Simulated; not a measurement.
## How far is PAW off for PtC?

```
Pt C
1.0
     0.00000    2.23290    2.23290
     2.23290    0.00000    2.23290
     2.23290    2.23290    0.00000
Pt C
1 1
Direct
  0.00000 0.00000 0.00000
  0.50000 0.50000 0.50000
```

Atoms are numbered in the order listed.

The structure comes from a relaxation in the same program, started in the rocksalt type, and has space group Fm-3m. Whether it is a known phase or the ground state wasn't checked.

No spin–orbit coupling, which matters for the heavy atoms here.

Levels of theory: DFT, PBE, PAW with the program's default frozen-core files, scalar-relativistic; DFT, PBE, all-electron PAW with datasets made for the crystal, scalar-relativistic; DFT, PBE, all-electron LAPW, scalar-relativistic.

For PAW: a Γ-centred 13×13×13 k mesh, Fermi–Dirac smearing of 0.03 eV, cutoff 420 eV, no spin polarisation. The crystal-made all-electron datasets (AE datasets) take a cutoff of 360 eV at this cell. LAPW targets a basis error of 0.25 meV/atom. The runs share mesh, smearing and spin set-up. Plane-wave (PAW) pressures include the program's estimate of the Pulay term.

Stress and pressure are positive in compression.

Levels count from the Fermi level.

```json
{"quantity": "pressure (GPa)", "PAW": "0.00", "AE datasets": "-0.03", "LAPW": "-0.02"}
{"quantity": "highest filled level at Γ (eV)", "PAW": "-0.225", "AE datasets": "-0.229", "LAPW": "-0.229"}
{"quantity": "highest filled level at L (eV)", "PAW": "-0.820", "AE datasets": "-0.818", "LAPW": "-0.818"}
{"quantity": "lowest empty level at L (eV)", "PAW": "5.390", "AE datasets": "5.393", "LAPW": "5.393"}
```

PAW's pressure differs from the LAPW value by +0.03 GPa. Datasets made for the crystal and LAPW share parts of one code, so their agreement isn't an independent check.

Run times: 3 timed runs behind this (inputs of 2 atoms) took 11 to 48 s of wall time each, on one thread of Arm Neoverse V2. Launch command: `dft run input.yaml --threads 1 --pin off --max-ram 2048MiB --backend cpu --events-out ev --progress --plain --runs-dir out`. The hosts were shared with other jobs. The program was a development build.
